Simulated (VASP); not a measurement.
# PbSnO3 in VASP: one cell, several levels of theory

PbSnO3 in the cubic perovskite structure, under -4.0 % strain along z alone is computed at one geometry. Runs: PBE, r2SCAN. The results are then set beside those of the unnamed code for the same cell. This is a trial cell built on a prototype, not taken from a measured structure, and it needn't be the compound's ground state.

The runs shown are made with VASP 6.6.1. PAW datasets, plane waves. Values at 0 K without nuclear motion; spin polarisation is off, and the phase may be a hypothetical one.

### 1 The system as given

The cell comes from an earlier relaxation with r2SCAN in another program, then strained, with the atoms relaxed again.

Space group P4/mmm (No. 123), tetragonal; a = 4.076 Å, c = 3.913 Å in the conventional setting, 13.00 Å³ an atom. Around Pb lie 12 O at 2.82–2.88 Å; around Sn lie 6 O at 1.96–2.04 Å; around O lie 2 Sn at 1.96 Å and 4 Pb at 2.88 Å; around O lie 2 Sn at 2.04 Å and 4 Pb at 2.82 Å.

Coordinates:

```cif
data_structure
_symmetry_space_group_name_H-M 'P 1'
_symmetry_Int_Tables_number 1
_cell_length_a 4.0756
_cell_length_b 4.0756
_cell_length_c 3.9125
_cell_angle_alpha 90.000
_cell_angle_beta 90.000
_cell_angle_gamma 90.000
_cell_volume 64.99
loop_
_atom_site_label
_atom_site_type_symbol
_atom_site_fract_x
_atom_site_fract_y
_atom_site_fract_z
_atom_site_occupancy
Pb1 Pb 0.00000 0.00000 0.00000 1
Sn1 Sn 0.50000 0.50000 0.50000 1
O1 O 0.50000 0.50000 0.00000 1
O2 O 0.50000 0.00000 0.50000 1
O3 O 0.00000 0.50000 0.50000 1
```

### 2 Single point with PBE

INCAR reads:

```
ENCUT = 520.000000
SIGMA = 0.020000
EDIFF = 1.00e-07
GGA = PE
PREC = Accurate
IBRION = -1
ISIF = 2
ISMEAR = -1
NBANDS = 31
NELM = 120
NSW = 0
LASPH = .TRUE.
LCHARG = .FALSE.
LWAVE = .FALSE.
LREAL = .FALSE.
```

KPOINTS reads:

```
KPOINTS created by Atomic Simulation Environment
0
Gamma
6 6 6
0 0 0
```

KPOINTS_OPT reads:

```
special points
5
Reciprocal
0.0000000000 0.0000000000 0.0000000000 1
0.0000000000 0.5000000000 0.0000000000 1
0.5000000000 0.5000000000 0.0000000000 1
0.5000000000 0.5000000000 0.5000000000 1
0.0000000000 0.0000000000 0.5000000000 1
```

POSCAR reads:

```
Pb Sn O
 1.0000000000000000
     4.0755601958999996    0.0000000000000000    0.0000000000000000
     0.0000000000000000    4.0755601958999996    0.0000000000000000
     0.0000000000000000    0.0000000000000000    3.9125377879999998
 Pb  Sn  O
   1   1   3
Cartesian
  0.0000000000000000  0.0000000000000000  0.0000000000000000
  2.0377800979499998  2.0377800979499998  1.9562688940000004
  2.0377800979499998  2.0377800979499998  0.0000000000000000
  2.0377800979499998  0.0000000000000000  1.9562688940000004
  0.0000000000000000  2.0377800979499998  1.9562688940000004
```

The run uses the recommended PBE PAW datasets (46 valence electrons a neutral cell).

On the command line:

```sh
$ mpirun -np 1 vasp_std
```

### 3 r2SCAN

INCAR reads:

```
ENCUT = 520.000000
SIGMA = 0.010000
EDIFF = 1.00e-07
ALGO = Normal
METAGGA = R2SCAN
PREC = Accurate
IBRION = -1
ISIF = 2
ISMEAR = 0
NBANDS = 31
NELM = 120
NSW = 0
LASPH = .TRUE.
LCHARG = .TRUE.
LELF = .TRUE.
LWAVE = .FALSE.
LREAL = .FALSE.
```

KPOINTS is that of step 2.

KPOINTS_OPT is that of step 2.

POSCAR is that of step 2.

What does the calculation give? Wanted: for each run, gap; pressure; the unnamed code: gap; the unnamed code: pressure.

The runs gave:

| level | gap (eV) | pressure (GPa) | unnamed code: gap (eV) | unnamed code: pressure (GPa) |
| --- | --- | --- | --- | --- |
| PBE | 1.95 | 14.11 | 1.95 | 13.74 |
| r2SCAN | 2.70 | 9.00 | 2.65 | 8.16 |

What this shows: The gap runs from 1.95 eV (PBE) to 2.70 eV (r2SCAN). Spin-orbit coupling is left out, though the cell holds Pb (Z = 82); in an element this heavy it can shift bands and gaps by tenths of an eV. At this one volume the pressure spans 9.0 GPa (r2SCAN) to 14.1 GPa (PBE): PBE wants the largest cell and r2SCAN the smallest. The two programs agree on the gap within 0.05 eV, far less than the spread between functionals. Each program uses its own PAW datasets and cutoff.

Wall times with 5 atoms in the input: PBE single point, 81 s; r2SCAN single point, 3.5 min. They ran on one MPI rank of Intel Xeon Platinum 8488C. The times give a sense of scale, and aren't a controlled comparison. The hosts were shared, so the times are rough.
